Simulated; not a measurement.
Cr, A15: geometry optimisation

All numbers below come from DFT, BLYP, plane waves (420 eV) with PAW, scalar-relativistic. The PAW files were generated under PBE, with cores re-solved for the functional.

k-point mesh 6×6×6, Fermi-Dirac smearing 0.1 eV, no spin polarisation. Cell and atoms relax.

Starting structure:

```yaml
crystal:
  lattice:
    - [4.57791, 0.00000, 0.00000]
    - [0.00000, 4.57791, 0.00000]
    - [0.00000, 0.00000, 4.57791]
  atoms:
    - { symbol: Cr, position: [0.00000, 0.00000, 0.00000] }
    - { symbol: Cr, position: [0.50000, 0.50000, 0.50000] }
    - { symbol: Cr, position: [0.25000, 0.00000, 0.50000] }
    - { symbol: Cr, position: [0.75000, 0.00000, 0.50000] }
    - { symbol: Cr, position: [0.50000, 0.25000, 0.00000] }
    - { symbol: Cr, position: [0.50000, 0.75000, 0.00000] }
    - { symbol: Cr, position: [0.00000, 0.50000, 0.25000] }
    - { symbol: Cr, position: [0.00000, 0.50000, 0.75000] }
```

**Question.** The pressure at the start is 2.1 GPa. By how much does the volume change?

**Answer.** From 11.99 to 12.10 Å³ per atom, 0.9 %. The final cell has a = 4.591 Å.

**Question.** How much energy does the relaxation gain?

**Answer.** 0.7 meV per atom.

Path of the relaxation (the plane waves are chosen anew near the end, which can shift the energy a little):

```tsv
step	E − E(final) (meV/atom)	V (Å³/atom)	P (GPa)	max force (eV/Å)
0	0.68	11.993	2.09	0.000
1	0.06	12.087	0.23	0.000
2	0.06	12.099	0.00	0.000
3	0.00	12.099	0.02	0.000
```

Spin polarisation is off here; a magnetic state may lie lower.

The BLYP relaxation behind this (8 atoms in its input) took 9.4 s of wall time on 4 threads of Intel Xeon Platinum 8259CL (Skylake/Cascade Lake), with a peak memory of 0.6 GiB. Launch command: `dft run input.yaml --threads 4 --pin off --max-ram 8192MiB --backend cpu --events-out ev --progress --plain --runs-dir out`. The host was shared, and the program was a development build.
